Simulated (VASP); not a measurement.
Be4TeSe3:

```xyz
8
Lattice="3.7085 0.0000 0.0000 0.0000 3.7085 0.0000 0.0000 0.0000 9.7156" Properties=species:S:1:pos:R:3 pbc="T T T"
Be    0.0000    1.8542    1.5710
Be    0.0000    1.8542    8.1446
Be    1.8542    0.0000    1.5710
Be    1.8542    0.0000    8.1446
Te    0.0000    0.0000    4.8578
Se    1.8542    1.8542    2.9772
Se    1.8542    1.8542    6.7384
Se    0.0000    0.0000    0.0000
```

The cell was built by a generator and needn't be a form met in nature.

| Property | Result |
| --- | --- |
| Program | VASP 6.6.1 |
| Task | relaxation of cell and atoms |
| Functional | PBE |
| Potentials or basis | VASP PAW PBE potentials, release 64 (Be, Te, Se) |
| Cutoff | 520 eV |
| k mesh | 4 × 4 × 2 |
| Occupations | gaussian, width 0.15 eV |
| Spin | no spin polarisation |

At the start: pressure 2.2 GPa; volume 16.70 Å³/atom.

Q: How do energy, volume and symmetry change on relaxing?

A: Over 13 steps the energy falls by 184.9 meV/atom and the volume is 18.05 Å³/atom (+8.1 %); space group P4/mmm (No. 123, to 0.05 Å).

Step by step:
```csv
step,energy change (eV),largest force (eV/Å),pressure (GPa),volume (Å³)
1,0.0000,2.1636,2.20,133.62
2,-0.5650,1.2203,1.16,138.07
3,-0.9261,0.6856,0.69,146.68
4,-0.9484,0.4298,0.63,144.83
5,-1.1503,0.4563,-0.74,148.11
6,-1.2921,0.4285,-2.39,153.67
7,-1.3994,0.3818,0.33,145.26
8,-1.4002,0.3871,0.09,145.90
9,-1.4568,0.2334,-0.34,144.86
10,-1.4610,0.3781,-0.46,144.45
11,-1.4681,0.0245,1.00,141.92
12,-1.4721,0.1480,0.52,142.88
13,-1.4791,0.0754,0.13,144.41
```

Final structure:
```
Be Te Se
1.0
     3.53182    0.00000    0.00000
     0.00000    3.53182    0.00000
     0.00000    0.00000   11.57707
Be Te Se
4 1 3
Direct
  0.00000 0.50000 0.15592
  0.00000 0.50000 0.84408
  0.50000 0.00000 0.15592
  0.50000 0.00000 0.84408
  0.00000 0.00000 0.50000
  0.50000 0.50000 0.27108
  0.50000 0.50000 0.72892
  0.00000 0.00000 0.00000
```

Caveat: the k mesh is coarse (spacing up to 0.42 Å⁻¹), so the values aren't converged.

The PBE cell relaxation behind this (8 atoms in its input) took 83 s on one MPI rank of Intel Xeon 6975P-C (Granite Rapids). Command: `mpirun -np 1 vasp_std > vasp.out`. The host was shared with other jobs.
